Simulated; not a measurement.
All numbers below come from an electronic-structure code, DFT PBE, scalar-relativistic, plane waves, PAW. All cells share a 420 eV cutoff and Γ-centred k meshes spaced at most about 0.3 Å⁻¹ (about 0.25 or finer for metals, 2π included). No spin polarisation.

Each guess is relaxed in cell and atoms at zero pressure, on a coarse mesh first where it starts far from rest and then on a converged one. The steps can't lower the symmetry of the start, but it can rise. Energies are static (0 K, no zero-point motion).

This guess for Al2Pt isn't its lowest structure:

```
Al Pt
1.0
     4.38814    0.00000    0.00000
     0.00000    4.87498    0.00000
     0.00000    0.00000    4.39361
Al Pt
4 2
Direct
  0.21614 0.61858 0.38937
  0.78386 0.38142 0.38937
  0.28386 0.11858 0.38937
  0.71614 0.88142 0.38937
  0.50000 0.00000 0.80676
  0.00000 0.50000 0.80676
```

Question: What does it relax into?

Answer: Pba2 at 15.7 Å³/atom → P4/mbm at 16.8 Å³/atom. Conventional cell: a = 5.958 Å, c = 2.837 Å. Al is surrounded by 4 Pt at 2.64 Å, 3 Al at 2.80–2.84 Å and 4 Al at 3.14 Å; Pt has 8 Al at 2.64 Å and 2 Pt at 2.84 Å.

```
Al Pt
1.0
     5.95834    0.00000    0.00000
     0.00000    5.95834    0.00000
     0.00000    0.00000    2.83670
Al Pt
4 2
Direct
  0.66586 0.83414 0.50000
  0.33414 0.16586 0.50000
  0.16586 0.66586 0.50000
  0.83414 0.33414 0.50000
  0.00000 0.00000 0.00000
  0.50000 0.50000 0.00000
```

Question: Compare it with the lowest Al2Pt structure at this level.

Answer: It lies 257 meV/atom above the lowest of the 9 forms computed, a structure that the Crystallography Open Database (COD) lists, of the fluorite type. Space group Fm-3m (No. 225), cubic, a = 5.946 Å. Around Al lie 4 Pt at 2.57 Å and 6 Al at 2.97 Å; Pt is surrounded by 8 Al at 2.57 Å. That form has 17.5 Å³/atom and no gap on its mesh, nor has the guess's end. Counting all near atoms (those within 1.25 times the shortest distance at each site; a plus sign parts nearer from farther groups), the guess's end has Al 7+4, Pt 10 and the lowest form has Al 4+6, Pt 8.

These runs have no spin–orbit coupling, which can matter for Pt. Some structure types and database cells were kept out of the candidates from the start, so a known form may be missing.
